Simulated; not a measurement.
Input

```yaml
crystal:
  lattice:
    - [-3.8723608283, 3.8723572248, 1.590688467]
    - [3.8723572248, -3.8723608283, 1.590688467]
    - [2.1817683335, 2.1817683335, -1.5906950668]
  atoms:
    - { symbol: Sc, position: [2.1914e-06, 0.9999978086, 0.0] }
    - { symbol: Sc, position: [0.7499978086, 0.2500021914, 0.5] }
hamiltonian:
  xc: r2scan
  pseudopotentials:
    kind: paw
    paw:
      Sc: "pseudopotentials/Sc.paw"
basis:
  ecutwfc: 500
  fft_grid_basis: typed
kpoints:
  mp_grid: { grid: [13, 13, 12], shift: [0, 0, 0] }
magnetization:
  spin_polarized: false
scf:
  occupations: { method: fermi_dirac, width: 0.1 }
  lower_state_search: "off"
output:
  stress: true
```

Output

```
Warning: the atoms were moved onto the symmetric positions of the space group found under crystal.symmetry.tolerance 1.0e-5 (fractional; no operation is sought that the atoms, as they stand in a round, miss by more than twice it, and no atom is moved by as much as it), and the run uses the moved positions. Before a round's move an operation carried an atom to 4.80e-5 Å from where it should land, the largest such distance. Atom 0 (counting from 0) moved farthest, by 2.40e-5 Å; the longest move in fractions of the cell, of whichever atom, is 0.30 of the tolerance, in 1 round. To run the atoms as typed, lower crystal.symmetry.tolerance until the operations that they miss are no longer found, or set crystal.symmetry.detect: false (a key that needs symmetry detection or time reversal refuses this as the deck is read). The positions used, in the order of the run's atom list: position: [-6.081696561285876e-19, 1.0, 0.0]; position: [0.75, 0.25, 0.5]; The lattice was moved too: crystal.lattice, of which some number shows no typed digit to judge by, misses the space group found at crystal.symmetry.tolerance 1.0e-5 by more than rounding, which is why this is a warning: the operation that it misses by the most changes a squared length by the fraction 7.48e-6, and from 1e-6 on that is taken for a strain and not for rounding. The run uses the lattice that is a stretch of the typed one, with no rotation, onto the one that keeps every operation to a double's rounding (on a very oblique basis the stretch itself rounds by more); the deck's lattice vector that moved farthest moved by 6.49e-6 Å. To run the lattice as typed, set crystal.symmetry.tolerance under 7.48e-6, the least fraction by which an operation that the lattice misses changes a squared length (the same key also sets how far an atom may lie from its image, so lowering it can lose operations that the atoms keep only within it), or set crystal.symmetry.detect: false, as for the atoms. crystal.lattice made exact, in Å and degrees: [[-3.8723587244748225, 3.8723593286251776, 1.5906884670019836], [3.8723593286251776, -3.8723587244748225, 1.5906884670019836], [2.181766229679735, 2.181766229679735, -1.590689295646341]]. Pasted over the deck's crystal.lattice, beside positions in fractional coordinates, it runs the same cell (given as lengths and angles, that cell in the form's own orientation, a rigid turn of the misfit's size from the one run here, for which a checkpoint.post_process_only pass over this run's state can be refused: where this run relaxes nothing, give such a pass this deck's own crystal.lattice, as typed; behind a relaxation, as crystal.lattice, the state's own cell, identity.cell in its checkpoint.json), and a matrix so pasted ends this notice, except on a very skew basis of the lattice, where the rounding of the pasted numbers themselves can read as a misfit: the cell is then moved again, and that move is told again. The lattice as run is in this notice's lattice.as_run_ang field (Run.prep()["deck_notices"] in Python, the deck_notice line of an events file, deck_notices of dft run --dry-run=json, or deck_notices in record.json in the deck's checkpoint.write directory).
Warning: crystal.symmetry: narrowed to the stabiliser of the k-point mesh — unitary ops 8 → 4; excluded 4 operations that carry a point of the 13×13×12 mesh (shift [0, 0, 0]) off the mesh (the run samples exactly the mesh kpoints.mp_grid names, as under crystal.symmetry.detect: false, and its converged state has the mesh's symmetry, not the crystal's; ε∞, the Born charges and the force constants of a linear response (`dielectric:` by the response, `phonons.method: dfpt`) are averaged over those of the crystal's operations that the state keeps within a tolerance, where `mesh_tensors`, `unaveraged_element` or `gamma_mean_max_change_ev_ang2` stands beside them; a row that `dielectric.field_direction` solves alone is averaged likewise, with nothing beside; a Γ-centred mesh of equal divisions is mapped onto itself by every operation and keeps the whole group, as does a half-shifted one under kpoints.further_shifts: images)
Engine: dft, x86_64-unknown-linux-gnu
Pseudopotentials: kind: paw
Pseudopotential: Sc, paw, valence charge 11, recommended cutoff 500 eV (meta_gga) 
Functional definition: r2SCAN
  parameter k0 = 0.174
  parameter k1 = 0.065
  parameter a1 = 4.9479
  exchange = r2scan_x(k0 = k0, k1 = k1, a1 = a1)
  correlation = r2scan_c
Crystal: 2 atoms, lattice volume = 53.756 Å³
Basis set: ecut = 500 eV, 1377 PW (Γ), exchange–correlation on 180×180×108 points (64 copies of the dense FFT grid, shifted against one another)
Bands: 15, of which v1, the nominal top of the filled ones, is band 11 counted from 1 (10 counted from 0)
Symmetry: 4 space group operations
k-points: 553 of 2028
Non-local potential: Sc, projectors of the file, l = 0: 3, l = 1: 2, l = 2: 3, l = 3: 1
PAW form: soft (Blöchl's): semilocal exchange-correlation on the pseudo side does not see the compensation charge
PAW frozen core: Sc, regenerated for the run's functional (the file was generated under x = pbe(κ = 0.804, μ = 0.2195149727645171), c = pbe(β = 0.06672455060314922))
PAW one-centre angular grid: Sc, 590 points (default); XC on 160 Gauss nodes
Initial density: superposition of atomic densities (neutral atoms: chi_scale 0, normalization atom), corrected by the library's trained network
Initial wavefunctions: pseudopotential atomic-orbital guess
Functional: x = r2scan, c = r2scan; τ floored in thin density (d = 2e-4 eV/Å³)
SCF iter   1: F=-4280.919860 eV  HF=-4280.945778 eV  |F-HF|=2.59e-2  |Δ(HF+E_count)|=         —  Δρ=1.22e-2  dr2=9.14e-2  dr2_τ=3.85e-3  ethr=1.77e-3  ⟨swp⟩=3.0  Hψ=38397  notcnv=0
SCF iter   2: F=-4280.953753 eV  HF=-4280.964635 eV  |F-HF|=1.09e-2  |Δ(HF+E_count)|=   1.89e-2  Δρ=5.49e-3  dr2=2.16e-2  dr2_τ=5.44e-4  ethr=4.16e-4  ⟨swp⟩=3.0  Hψ=21540  notcnv=0
SCF iter   3: F=-4280.960520 eV  HF=-4280.960207 eV  |F-HF|=3.12e-4  |Δ(HF+E_count)|=   4.43e-3  Δρ=1.49e-3  dr2=1.26e-3  dr2_τ=1.07e-4  ethr=9.83e-5  ⟨swp⟩=2.6  Hψ=16205  notcnv=0
SCF iter   4: F=-4280.960605 eV  HF=-4280.960586 eV  |F-HF|=1.84e-5  |Δ(HF+E_count)|=   3.79e-4  Δρ=3.84e-4  dr2=9.94e-5  dr2_τ=1.27e-6  ethr=5.73e-6  ⟨swp⟩=1.9  Hψ=14795  notcnv=0
SCF iter   5: F=-4280.960614 eV  HF=-4280.960612 eV  |F-HF|=1.71e-6  |Δ(HF+E_count)|=   2.58e-5  Δρ=6.02e-5  dr2=1.44e-6  dr2_τ=1.28e-7  ethr=4.52e-7  ⟨swp⟩=2.2  Hψ=11150  notcnv=0
SCF iter   6: F=-4280.960614 eV  HF=-4280.960614 eV  |F-HF|=6.80e-8  |Δ(HF+E_count)|=   1.90e-6  Δρ=1.50e-5  dr2=1.12e-7  dr2_τ=4.37e-9  ethr=4.55e-10  ⟨swp⟩=4.0  Hψ=30170  notcnv=0
SCF iter   7: F=-4280.960614 eV  HF=-4280.960614 eV  |F-HF|=1.48e-9  |Δ(HF+E_count)|=   8.33e-8  Δρ=3.74e-6  dr2=8.05e-9  dr2_τ=2.42e-10  ethr=4.55e-10  ⟨swp⟩=3.9  Hψ=24192  notcnv=0
SCF 1 converged in 7 iterations: F = -4280.960614 eV  dr2 = 8.05e-9
SCF converged after 7 iterations
Free energy (F): -4280.960614 eV
Harris-Foulkes:  -4280.960614 eV  (|F-HF|=1.48e-9)
Internal energy: -4280.837771 eV  (E = F + TS)
E sigma→0 (E₀):  -4280.899193 eV
Entropy (-TS):   -0.122843 eV (-61.421 meV/atom)
Fermi energy:    8.432198 eV
--- Per-component energies (eV) ---
  E_band       = -385.577165
  E_kinetic    = 517.066372
  E_local      = -1751.526619  (includes V_loc(G=0)·N_el)
  E_nonlocal   = 163.098508
  E_hartree    = 595.022681
  E_xc         = -198.685415
  E_vxc        = -280.697103  (∫ρ·V_xc dr)
  E_paw        = -1927.483422  (= ΣΔE_a)
  E_vpaw       = -242.088459  (= ΣTr[D̂ρ^β])
  E_aug_tail   = 0.000010  (compensation charges beyond the density's cutoff)
  E_vtau       = 18.525157  (kinetic-family band-sum trace: ∫τ·v_τ [+ j·A + Jᵃ·Aᵃ] dr)
  E_ewald      = -1677.852903
  E_core_change = -0.476984  (= ΣΔE_core)
  E_smearing   = -0.122843  (= −TS)
  E_closure    = -0.000000  (closes the sum)
  Σ components = -4280.960614   (vs F -4280.960614, Δ=0.00e0)
--- Stress (GPa, compression-positive) ---
       -3.657080      -0.240054      -0.001307
       -0.240054      -3.657080      -0.001307
       -0.001307      -0.001307      -3.466450
  P = ⅓ Tr σ = -3.5935 GPa (-35.935 kbar)
```

Launched by

```sh
dft run input.yaml --threads 1 --pin off --max-ram 3584MiB --backend cpu --events-out ev --progress --plain --runs-dir out
```

On 1 thread of Intel(R) Xeon(R) Platinum 8259CL CPU @ 2.50GHz (Skylake/Cascade Lake) (shared host) this took about 77 s of wall time and 77 s of CPU time.
